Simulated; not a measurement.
HgBr₂ (3R-MoS2 type), relaxed with r2SCAN+rVV10. The symmetry is R3m (No. 160, trigonal); conventional cell a = 3.877 Å, c = 19.902 Å, 28.78 Å³ an atom. Around Hg lie 6 Br at 2.85 Å; around Br lie 3 Hg at 2.85 Å.

The axes x, y and z are those of this cell:
```xyz
3
Lattice="1.9383 1.1191 6.6341 -1.9383 1.1191 6.6341 0.0000 -2.2381 6.6341" Properties=species:S:1:pos:R:3 pbc="T T T"
Hg    0.0000    0.0000    0.0003
Br    0.0000    0.0000    8.3977
Br    0.0000    0.0000    4.8703
```

Unstrained: HSE06 gives an indirect gap of 2.171 eV, from Γ–S₀ (0.59 of the way from Γ) to Γ; the least direct gap is 2.435 eV at Γ. Meshes: HSE06 6×6×6. Strains are changes of length per length. After each strain the atoms were relaxed again with r2SCAN+rVV10 within the symmetry that the strain leaves, so tilts or polar shifts that break it weren't tested; points keep the names that they have in the unstrained zone. Values at 0 K without nuclear motion; spin polarisation is off, and the phase may be a hypothetical one.

Question: Apply uniaxial -2.5 % along z, other directions held. How far does the gap move, against the unstrained cell?

Answer: HSE06: the gap goes from 2.171 to 2.043 eV (-0.128 eV); the edges go from Γ–S₀ (0.59) → Γ to Γ–S₀ (0.55) → Γ.

Question: Estimate what epitaxial -1.5 % in the xy plane, free normal strain +0.75 % does to the gap.

Answer: HSE06: the gap goes from 2.171 to 2.295 eV (+0.124 eV); the edges go from Γ–S₀ (0.59) → Γ to Γ–S₀ (0.61) → Γ.

Question: Apply epitaxial -2.5 % in the xy plane, free normal strain +1.46 %. How far does the gap move, against the unstrained cell?

Answer: HSE06: the gap goes from 2.171 to 2.311 eV (+0.140 eV); the edges go from Γ–S₀ (0.59) → Γ to T → Γ.

Spin-orbit coupling is left out; in compounds of Pb, Bi, Tl or Hg it can lower a gap by up to about 1 eV, split its edges or invert the bands.

Where an edge lies off the special points, it is a point of the mesh or the k point where a search put PBE's edge or least direct gap, reused for the other functionals, whose own edges may lie a little apart.

Time and hardware: 4 timed runs behind this (HSE06 single point; inputs of 3 atoms) took 4.9 to 5.9 min of wall time each, on 4 threads of AMD EPYC (Zen 3). Launch command: `dft run input.yaml --threads 4 --pin off --max-ram 4608MiB --backend cpu --events-out ev --progress --plain --runs-dir out`. The hosts were shared, so the times are rough. The program was a development build.
